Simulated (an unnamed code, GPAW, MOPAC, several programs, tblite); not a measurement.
## What each method gives for CaClBr (Janus 2H monolayer)

A free-standing Janus 2H monolayer of CaClBr, relaxed with r2SCAN in the unnamed code, was computed with several methods. The sheet's in-plane cell has a = 3.993 Å, b = 3.993 Å (γ = 120.0°), and its outermost atoms lie 3.36 Å apart along the normal. Ca has 3 Cl at 2.79 Å and 3 Br at 2.92 Å; Cl has 3 Ca at 2.79 Å; Br has 3 Ca at 2.92 Å. The structure was generated, not taken from experiment, and needn't be the ground state; spin polarisation is off.

```xyz
3
Lattice="3.9927 0.0000 0.0000 -1.9963 3.4578 0.0000 0.0000 0.0000 30.9239" Properties=species:S:1:pos:R:3 pbc="T T F"
Ca    0.0000    2.3052    9.0742
Cl    1.9963    1.1526   10.6434
Br    1.9963    1.1526    7.2824
```
Two periodic directions, a and b.

Gaps and times are for a single point on this cell. Times are rough, from shared hosts (Arm Neoverse V1), and each method has its own mesh and cell size. PM6 (MOPAC), PM7 (MOPAC), GFN1-xTB (tblite), GFN2-xTB (tblite) treat a cluster of cells at its zone centre, which samples few k points: where these miss a band edge, the gap comes out too large for that reason alone. Gaps from k meshes are read at a limited set of points (mesh, symmetry points, PBE's band edges), so each method's own least gap may be somewhat smaller. xTB and the PM methods were fitted mostly to molecules, and can miss a solid's gap by electronvolts. Minimal bases can be far off for gaps. GLLB-SC's gap includes the derivative discontinuity. d marks a direct gap, i an indirect one (no mark: not told apart), a dash a value that wasn't computed or didn't pass its checks.

```
                              method              kind  gap (eV)  atoms computed  processor time
                         PM7 (MOPAC)    semi-empirical      7.08              27
                   GFN1-xTB (tblite)     tight binding      3.47              27
                         PM6 (MOPAC)    semi-empirical      8.16              27
                   GFN2-xTB (tblite)     tight binding      4.77              27
light PBE (260 eV and a coarse mesh)  light plane-wave    4.29 i               3           4.2 s
              PBE/single zeta (GPAW)       small basis    4.28 d               3
                                 PBE         semilocal    4.26 i               3            20 s
                              r2SCAN         semilocal    4.70 i               3            54 s
                      GLLB-SC (GPAW)   model potential      7.66               3
```

Against r2SCAN (4.70 eV) and with closed or daggered gaps left aside, the nearest gap at the points sampled is that of GFN2-xTB (tblite) (+0.07 eV) and the farthest that of PM6 (MOPAC) (+3.46 eV). r2SCAN is only a yardstick of convenience: semilocal gaps usually lie below measured ones, which GLLB-SC and hybrids aim to mend.

The runs are scalar-relativistic, without spin-orbit coupling.
